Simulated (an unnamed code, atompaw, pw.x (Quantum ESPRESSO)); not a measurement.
From atom to crystal: PAW (atompaw) potential for Pt

* Element: Pt (Z = 78)
* Generator: atompaw 4.2.0.5
* Type: PAW
* Functional: LDA (PW92)
* Relativity: scalar-relativistic
* Frozen core: [Xe] 4f14
* Valence charge: 10
* Reference configuration: 5d8 6s2 6p0
* Partial waves: 6s (bound): rc 2.00 bohr; 6s channel at 2 Ry: rc 2.00 bohr; 6p (bound, empty): rc 3.00 bohr; 6p channel at 0.25 Ry: rc 3.00 bohr; 5d (bound): rc 1.65 bohr; 5d channel at 4.3 Ry: rc 3.00 bohr
* Local potential: bessel scheme, radius 2.40 bohr
* Core correction: smooth core density matched at 1.70 bohr
* Augmentation charge: sinc compensation charge, radius 2.40 bohr; PAW radius 3.00 bohr; waves and projectors: custom rrkj gramschmidtortho

Crystal test: bcc Pt in pw.x 7.5, no spin, 15³ k-points, Fermi–Dirac smearing 0.01 Ry, cutoffs 85/850 Ry. The lattice is a test structure that the element need not adopt, and mesh and smearing are coarse.

pw.x input:

```
&control
  calculation='scf', prefix='x', pseudo_dir='./', outdir='./tmp', tstress=.true., disk_io='low'
/
&system
  ibrav=0, nat=1, ntyp=1, ecutwfc=85, ecutrho=850, nbnd=12,
  occupations='smearing', smearing='fd', degauss=0.01
/
&electrons
  conv_thr=1e-09, mixing_beta=0.4, electron_maxstep=70
/
ATOMIC_SPECIES
Pt 1.0 Pt.UPF
CELL_PARAMETERS angstrom
  -1.55416845 1.55416845 1.55416845
  1.55416845 -1.55416845 1.55416845
  1.55416845 1.55416845 -1.55416845
ATOMIC_POSITIONS crystal
Pt 0.0000 0.0000 0.0000
K_POINTS automatic
15 15 15 0 0 0
```

```bash
pw.x < Pt.scf.in > Pt.scf.out
```

**Question.** How does the run end?

**Answer.** It converges; the pressure is 8.96 GPa against -1.65 GPa from all-electron LAPW. The largest radius (3.00 bohr) exceeds half the bond length (2.54 bohr), so the spheres overlap, which is one possible source of error among others. This is a poor potential for the solid. Note: ghost state, extra bound levels that the all-electron valence spectrum of the same l lacks: s at -15.6 eV. A true bound ghost makes a file unfit for plane-wave use. The log shows:

```
     charge density cutoff     =     850.0000  Ry
     scf convergence threshold =      1.0E-09
     Exchange-correlation= SLA PW NOGX NOGC
     number of k points=   120  Fermi-Dirac smearing, width (Ry)=  0.0100
     iteration #  1     ecut=    85.00 Ry     beta= 0.40
     total energy              =    -726.84923414 Ry
     estimated scf accuracy    <       0.20964310 Ry
     iteration #  2     ecut=    85.00 Ry     beta= 0.40
     total energy              =    -727.18187511 Ry
     estimated scf accuracy    <       0.33819990 Ry
     iteration #  3     ecut=    85.00 Ry     beta= 0.40
     total energy              =    -727.19848333 Ry
     estimated scf accuracy    <       0.02129227 Ry
     iteration #  4     ecut=    85.00 Ry     beta= 0.40
     total energy              =    -727.19710595 Ry
     estimated scf accuracy    <       0.21085958 Ry
     [... 7 iterations left out ...]
     iteration # 12     ecut=    85.00 Ry     beta= 0.40
     total energy              =    -727.23507580 Ry
     estimated scf accuracy    <       0.00000024 Ry
     iteration # 13     ecut=    85.00 Ry     beta= 0.40
     total energy              =    -727.23507600 Ry
     estimated scf accuracy    <       0.00000003 Ry
     iteration # 14     ecut=    85.00 Ry     beta= 0.40
     total energy              =    -727.23507604 Ry
     estimated scf accuracy    <       0.00000002 Ry
     iteration # 15     ecut=    85.00 Ry     beta= 0.40
     the Fermi energy is    18.8060 ev
!    total energy              =    -727.23507605 Ry
     estimated scf accuracy    <          2.1E-10 Ry
     smearing contrib. (-TS)   =      -0.01243178 Ry
     The total energy is F=E-TS. E is the sum of the following terms:
     one-electron contribution =      18.37770589 Ry
     hartree contribution      =       3.55513207 Ry
     xc contribution           =     -16.90619523 Ry
     ewald contribution        =     -61.95594199 Ry
     one-center paw contrib.   =    -670.29334502 Ry
     convergence has been achieved in  15 iterations
          total   stress  (Ry/bohr**3)                   (kbar)     P=       89.64
```

Cost: one of the runs behind this, made with atompaw, took 6.3 s on one thread of AMD EPYC 9R45. The command was `atompaw < Pt.input > Pt.log`. The machine was shared with other jobs.
